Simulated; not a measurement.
Notes on KNaS

```yaml
crystal:
  lattice:
    - [7.90221, 0.00000, 0.00000]
    - [0.00000, 4.72094, 0.00000]
    - [0.00000, 0.00000, 8.47848]
  atoms:
    - { symbol: S, position: [0.22140, 0.25000, 0.39560] }
    - { symbol: S, position: [0.27860, 0.75000, 0.89560] }
    - { symbol: S, position: [0.72140, 0.25000, 0.10440] }
    - { symbol: S, position: [0.77860, 0.75000, 0.60440] }
    - { symbol: Na, position: [0.35300, 0.25000, 0.07570] }
    - { symbol: Na, position: [0.14700, 0.75000, 0.57570] }
    - { symbol: Na, position: [0.85300, 0.25000, 0.42430] }
    - { symbol: Na, position: [0.64700, 0.75000, 0.92430] }
    - { symbol: K, position: [0.48670, 0.25000, 0.68470] }
    - { symbol: K, position: [0.01330, 0.75000, 0.18470] }
    - { symbol: K, position: [0.98670, 0.25000, 0.81530] }
    - { symbol: K, position: [0.51330, 0.75000, 0.31530] }
```

The numbers come from plane-wave PAW DFT: PBE, no spin polarisation, 420 eV, 4×6×3 Γ-centred k points, gaussian occupations (width 0.0224 eV). Nothing was relaxed.

Task: Is it stable against the elements?

Result: -1.09 eV an atom against the elements' usual phases (free molecules for gases, crystals otherwise, with no correction for O₂ or N₂), so it is bound against them; other compounds may still compete. Relaxing would lower it.

Task: Is there a gap, and of what kind?

Result: The gap is 2.38 eV, direct at the points sampled.

Task: Give the Bader charges.

Result: Bader charges in e: K +0.76, Na +0.81, S -1.56. In the mean Na gives up most and S takes most.

Task: Describe some of the short contacts.

Result: S–Na at 2.87 Å: least valence density 0.10 e/Å³ and ELF 0.04 there, a closed-shell (ionic or weak) contact. S–K at 3.23 Å: least valence density 0.09 e/Å³ and ELF 0.05 there, a closed-shell (ionic or weak) contact. Na–K at 3.36 Å: least valence density 0.02 e/Å³ and ELF 0.01 there, so no covalent bond. These are pseudo-fields; inside the PAW spheres they differ from the all-electron ones.

Task: Which atom feels the largest force, and which way?

Result: The largest is on S1 (and as large on other atoms): 0.07 eV/Å, components (-0.07, 0.00, 0.01). It makes 73° with the line to a nearest neighbour, Na6 at 2.87 Å.

Origin: a known structure type with other elements, at an estimated volume, so it need not be a known compound.

Time and hardware: the run behind this (12 atoms in its input) took 1.9 min of wall time on one thread (processor not recorded). The program was a development build.
